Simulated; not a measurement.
Input and steps of a relaxation of cell and atoms on ZnGeAs2 as one 8-atom ordering (P-4m2) on the zincblende lattice (a plane-wave code, PBEsol). It starts from a guessed cell.

```yaml
crystal:
  lattice:
    - [3.8677443039, 0.0, 0.0]
    - [0.0, 3.8677443039, 0.0]
    - [0.0, 0.0, 10.9396329006]
  atoms:
    - { symbol: Zn, position: [0.5, 0.0, 0.875] }
    - { symbol: As, position: [0.5, 0.5, 0.0] }
    - { symbol: Zn, position: [0.0, 0.5, 0.125] }
    - { symbol: As, position: [0.0, 0.0, 0.25] }
    - { symbol: Ge, position: [0.5, 0.0, 0.375] }
    - { symbol: As, position: [0.5, 0.5, 0.5] }
    - { symbol: Ge, position: [0.0, 0.5, 0.625] }
    - { symbol: As, position: [0.0, 0.0, 0.75] }
kpoints:
  mp_grid: { grid: [6, 6, 2] }
hamiltonian:
  xc: pbesol
scf:
  occupations: { method: fermi_dirac, width: 0.03 }
relax:
  f_tol: 0.01
  cell: {}
  max_steps: 120
output:
  write_density: true
  write_potential: true
  elf: true
  volumetric_format: npy
```

The trajectory has 6 recorded frames, each with positions in Å and forces in eV/Å. Some frames, the last among them, repeat a geometry solved again on a basis re-selected at its cell; pressure is positive in compression.

Step 1: energy 0.0 meV/atom from step 1, largest force component 0.342 eV/Å, pressure +8.77 GPa
```xyz
8
Lattice="3.8677 0.0000 0.0000 0.0000 3.8677 0.0000 0.0000 0.0000 10.9396" Properties=species:S:1:pos:R:3:forces:R:3 pbc="T T T"
Zn    1.9339    0.0000    9.5722    0.0000    0.0000    0.2170
As    1.9339    1.9339    0.0000    0.0000    0.0000    0.0000
Zn    0.0000    1.9339    1.3675    0.0000    0.0000   -0.2170
As    0.0000    0.0000    2.7349    0.0000    0.0000   -0.2620
Ge    1.9339    0.0000    4.1024    0.0000    0.0000   -0.3420
As    1.9339    1.9339    5.4698    0.0000    0.0000    0.0000
Ge    0.0000    1.9339    6.8373    0.0000    0.0000    0.3420
As    0.0000    0.0000    8.2047    0.0000    0.0000    0.2620
```

Step 2: energy -62.1 meV/atom from step 1, largest force component 0.206 eV/Å, pressure +2.11 GPa
```xyz
8
Lattice="3.9840 0.0000 0.0000 0.0000 3.9840 0.0000 0.0000 0.0000 11.1506" Properties=species:S:1:pos:R:3:forces:R:3 pbc="T T T"
Zn    1.9920    0.0000    9.8031    0.0000    0.0000    0.1512
As    1.9920    1.9920    0.0000    0.0000    0.0000    0.0000
Zn    0.0000    1.9920    1.3475    0.0000    0.0000   -0.1512
As    0.0000    0.0000    2.7215    0.0000    0.0000    0.0153
Ge    1.9920    0.0000    4.1274    0.0000    0.0000   -0.2060
As    1.9920    1.9920    5.5753    0.0000    0.0000    0.0000
Ge    0.0000    1.9920    7.0232    0.0000    0.0000    0.2060
As    0.0000    0.0000    8.4290    0.0000    0.0000   -0.0153
```

Q: Estimate where the relaxation ends.

A:
Step 3: energy -68.0 meV/atom from step 1, largest force component 0.079 eV/Å, pressure +0.28 GPa
```xyz
8
Lattice="4.0230 0.0000 0.0000 0.0000 4.0230 0.0000 0.0000 0.0000 11.2330" Properties=species:S:1:pos:R:3:forces:R:3 pbc="T T T"
Zn    2.0115    0.0000    9.9055    0.0000    0.0000    0.0792
As    2.0115    2.0115    0.0000    0.0000    0.0000    0.0000
Zn    0.0000    2.0115    1.3275    0.0000    0.0000   -0.0792
As    0.0000    0.0000    2.7122    0.0000    0.0000    0.0275
Ge    2.0115    0.0000    4.1215    0.0000    0.0000   -0.0053
As    2.0115    2.0115    5.6165    0.0000    0.0000    0.0000
Ge    0.0000    2.0115    7.1115    0.0000    0.0000    0.0053
As    0.0000    0.0000    8.5207    0.0000    0.0000   -0.0275
```

Step 4: energy -68.2 meV/atom from step 1, largest force component 0.022 eV/Å, pressure -0.01 GPa
```xyz
8
Lattice="4.0314 0.0000 0.0000 0.0000 4.0314 0.0000 0.0000 0.0000 11.2368" Properties=species:S:1:pos:R:3:forces:R:3 pbc="T T T"
Zn    2.0157    0.0000    9.9196    0.0000    0.0000    0.0223
As    2.0157    2.0157    0.0000    0.0000    0.0000    0.0000
Zn    0.0000    2.0157    1.3172    0.0000    0.0000   -0.0223
As    0.0000    0.0000    2.7100    0.0000    0.0000    0.0162
Ge    2.0157    0.0000    4.1201    0.0000    0.0000   -0.0061
As    2.0157    2.0157    5.6184    0.0000    0.0000    0.0000
Ge    0.0000    2.0157    7.1167    0.0000    0.0000    0.0061
As    0.0000    0.0000    8.5268    0.0000    0.0000   -0.0162
```

Step 5: energy -68.2 meV/atom from step 1, largest force component 0.004 eV/Å, pressure -0.01 GPa
```xyz
8
Lattice="4.0313 0.0000 0.0000 0.0000 4.0313 0.0000 0.0000 0.0000 11.2390" Properties=species:S:1:pos:R:3:forces:R:3 pbc="T T T"
Zn    2.0156    0.0000    9.9244    0.0000    0.0000    0.0041
As    2.0156    2.0156    0.0000    0.0000    0.0000    0.0000
Zn    0.0000    2.0156    1.3146    0.0000    0.0000   -0.0041
As    0.0000    0.0000    2.7111    0.0000    0.0000    0.0041
Ge    2.0156    0.0000    4.1205    0.0000    0.0000   -0.0013
As    2.0156    2.0156    5.6195    0.0000    0.0000    0.0000
Ge    0.0000    2.0156    7.1185    0.0000    0.0000    0.0013
As    0.0000    0.0000    8.5280    0.0000    0.0000   -0.0041
```

Step 6: energy -69.0 meV/atom from step 1, largest force component 0.004 eV/Å, pressure +0.02 GPa
```xyz
8
Lattice="4.0313 0.0000 0.0000 0.0000 4.0313 0.0000 0.0000 0.0000 11.2390" Properties=species:S:1:pos:R:3:forces:R:3 pbc="T T T"
Zn    2.0156    0.0000    9.9244    0.0000    0.0000    0.0044
As    2.0156    2.0156    0.0000    0.0000    0.0000    0.0000
Zn    0.0000    2.0156    1.3146    0.0000    0.0000   -0.0044
As    0.0000    0.0000    2.7111    0.0000    0.0000    0.0033
Ge    2.0156    0.0000    4.1205    0.0000    0.0000   -0.0016
As    2.0156    2.0156    5.6195    0.0000    0.0000    0.0000
Ge    0.0000    2.0156    7.1185    0.0000    0.0000    0.0016
As    0.0000    0.0000    8.5280    0.0000    0.0000   -0.0033
```

In 5 steps the volume changed by +11.6 %; between the first SCF and the last, each on a basis chosen for its cell, the energy fell by 69.0 meV an atom. At the end: space group P-4m2 (No. 115), tetragonal; a = 4.031 Å, c = 11.239 Å in the conventional setting, 22.83 Å³ an atom. Around Zn lie 4 As at 2.41–2.45 Å; around As lie 4 Zn at 2.41 Å; around As lie 2 Zn at 2.45 Å and 2 Ge at 2.46 Å; around Ge lie 4 As at 2.46–2.51 Å; around As lie 4 Ge at 2.51 Å.

Run as `dft run input.yaml --threads 4 --pin off --max-ram 4608MiB --backend cpu --events-out ev --progress --plain --runs-dir out`. It took 36 s on 4 threads of Arm Neoverse V2 (shared host); peak host memory 0.69 GiB.

Values at 0 K without nuclear motion; spin polarisation is off, and the phase may be a hypothetical one.
